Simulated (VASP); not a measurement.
# FePt, optical spectrum of independent particles: which settings are enough?

FePt, P4/mmm (no. 123), 2 atoms in the cell. PBE, spin-orbit coupling, independent-particle dielectric function; PAW potentials Pt, Fe (PBE set). VASP 6.6.1.

Wanted: intraband plasma frequency within 5 %; spectrum broadened by 0.3 eV (imaginary part of ε) within 12 %.

POSCAR:
```
FePt
1.0
    2.7235000000      0.0000000000      0.0000000000
    0.0000000000      2.7235000000      0.0000000000
    0.0000000000      0.0000000000      3.7200000000
Pt Fe
1 1
Direct
    0.5000000000      0.5000000000      0.5000000000
    0.0000000000      0.0000000000      0.0000000000
```

## k mesh

| k mesh | Intraband plasma frequency (eV) | Spectrum broadened by 0.3 eV (imaginary part of ε), largest deviation against the largest value | Time (s) |
|---|---|---|---|
| 8 × 8 × 6 | 4.79 | 6.7 % | 46 |
| 11 × 11 × 8 | 5.746 | 3.4 % | 57 |
| 15 × 15 × 11 | 5.947 | 0.71 % | 79 |
| 20 × 20 × 15 (reference) | 5.93 | 0 % | 141 |

## Question

The rows run from the loosest to the tightest. For each series: choose the loosest value from which every tighter one stays within half of the tolerance.

## Answer

- k mesh: 15 × 15 × 11

## All choices together

| Input | Intraband plasma frequency (eV) | Spectrum broadened by 0.3 eV (imaginary part of ε), largest deviation against the largest value | Time (s) |
|---|---|---|---|
| chosen settings | 5.947 | 0.71 % | 79 |
| reference settings throughout | 5.93 | 0 % | 141 |

The tolerance is met.

## The input

INCAR.step1:
```
SYSTEM = FePt
PREC = Accurate ; ENCUT = 320
ISMEAR = 0 ; SIGMA = 0.1
EDIFF = 1E-7 ; LASPH = .TRUE.
KPAR = 4 ; LWAVE = .FALSE.
LCHARG = .TRUE. ; LSORBIT = .TRUE.
GGA_COMPAT = .FALSE. ; MAGMOM = 0 0 0 0 0 3
LMAXMIX = 4 ; NELM = 150
AMIX = 0.2 ; BMIX = 1E-4
AMIX_MAG = 0.8 ; BMIX_MAG = 1E-4
```

INCAR.step2, as INCAR.step1 but for:
```
- SIGMA = 0.1
- EDIFF = 1E-7
- LCHARG = .TRUE.
+ SIGMA = 0.3
+ EDIFF = 1E-6
+ LCHARG = .FALSE.
+ ICHARG = 11
+ LOPTICS = .TRUE.
+ NBANDS = 42
+ NEDOS = 3000
+ OMEGAMAX = 30
+ CSHIFT = 0.2
```

KPOINTS.step1:
```
k-points
0
Gamma
  10 10 7
```

KPOINTS.step2:
```
Automatic mesh
0
Gamma
  15 15 11
  0 0 0
```

Commands (each step's output is kept before the next begins):
```
cat potpaw_PBE.64/Pt/POTCAR potpaw_PBE.64/Fe/POTCAR > POTCAR
cp INCAR.step1 INCAR
cp KPOINTS.step1 KPOINTS
mpirun -np 4 vasp_ncl > vasp.out
cp INCAR.step2 INCAR
cp KPOINTS.step2 KPOINTS
mpirun -np 4 vasp_ncl > vasp.out
```

Limits: The anomalous Hall sum needs a far denser mesh than this one, so only its order of size counts; spectra are compared up to 10 eV; the smearing width was kept fixed.

The chosen input took VASP 6.6.1 79 s on 4 cores (AMD EPYC 9R45 (Zen 5)), a shared host.
